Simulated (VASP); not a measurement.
From VASP inputs to the unnamed code: BeTe (strained zincblende)

INCAR

```
METAGGA = R2SCAN
ISMEAR = 0
IBRION = -1
ALGO = Normal
NBANDS = 11
NSW = 0
EDIFF = 1E-7
SIGMA = 0.01
ISIF = 2
ENCUT = 520
LREAL = .FALSE.
NELM = 120
LASPH = .TRUE.
LCHARG = .FALSE.
LWAVE = .FALSE.
PREC = Accurate
```

KPOINTS

```
KPOINTS created by Atomic Simulation Environment
0
Gamma
8 8 8
0 0 0
```

KPOINTS_OPT

```
special points
6
Reciprocal
0.0000000000 0.0000000000 0.0000000000 1
-0.5000000000 -0.5000000000 0.0000000000 1
-0.3750000000 -0.3750000000 0.2500000000 1
-0.3750000000 0.0000000000 0.3750000000 1
0.0000000000 0.0000000000 0.5000000000 1
-0.5000000000 -0.2500000000 0.2500000000 1
```

POSCAR

```
Be Te
 1.0000000000000000
     0.0761842629000000    2.9048078852999999    2.9048078852999999
     2.9048078852999999    0.0761842629000000    2.9048078852999999
     2.9048078852999999    2.9048078852999999    0.0761842629000000
 Be  Te
   1   1
Cartesian
  0.0059083265666127  0.0059083265666127  0.0059083265666127
  1.4655416818083875  1.4655416818083875  1.4655416818083873
```

VASP ran with the recommended PBE PAW datasets (8 valence electrons in the cell).

Problem. Write an unnamed-code input for this cell and level of theory.

Solution. 

```yaml
crystal:
  lattice:
    - [0.0761842629, 2.9048078853, 2.9048078853]
    - [2.9048078853, 0.0761842629, 2.9048078853]
    - [2.9048078853, 2.9048078853, 0.0761842629]
  atoms:
    - { symbol: Be, position: [0.0010038273, 0.0010038273, 0.0010038273] }
    - { symbol: Te, position: [0.2489961727, 0.2489961727, 0.2489961727] }
kpoints:
  mp_grid: { grid: [8, 8, 8] }
  band_path:
    path:
      - [0.0, 0.0, 0.0]
      - [-0.5, -0.5, 0.0]
      - [-0.375, -0.375, 0.25]
      - [-0.375, 0.0, 0.375]
      - [0.0, 0.0, 0.5]
      - [-0.5, -0.25, 0.25]
    npoints: 1
hamiltonian:
  xc: r2scan
scf:
  occupations: { method: fixed }
  n_extra_bands: 4
output:
  forces: true
  stress: true
  eigenvalues: true
```

Other inputs would serve too.

|  | VASP | unnamed code |
| --- | --- | --- |
| gap between bands v and c | 2.32 eV | 2.33 eV |
| least direct gap | 3.48 eV | 3.48 eV |
| pressure | -2.0 GPa | -2.1 GPa |

Each program uses its own PAW datasets. VASP's cell holds 8 valence electrons and the unnamed code's 18. The unnamed code's stress includes a Pulay correction; VASP's doesn't.

Cost: the r2SCAN single point behind this (2 atoms in its input) needed 79 s (wall time) on one MPI rank of Intel Xeon Platinum 8488C. The command was `mpirun -np 1 vasp_std`. The host was shared with other jobs, which can slow a run.
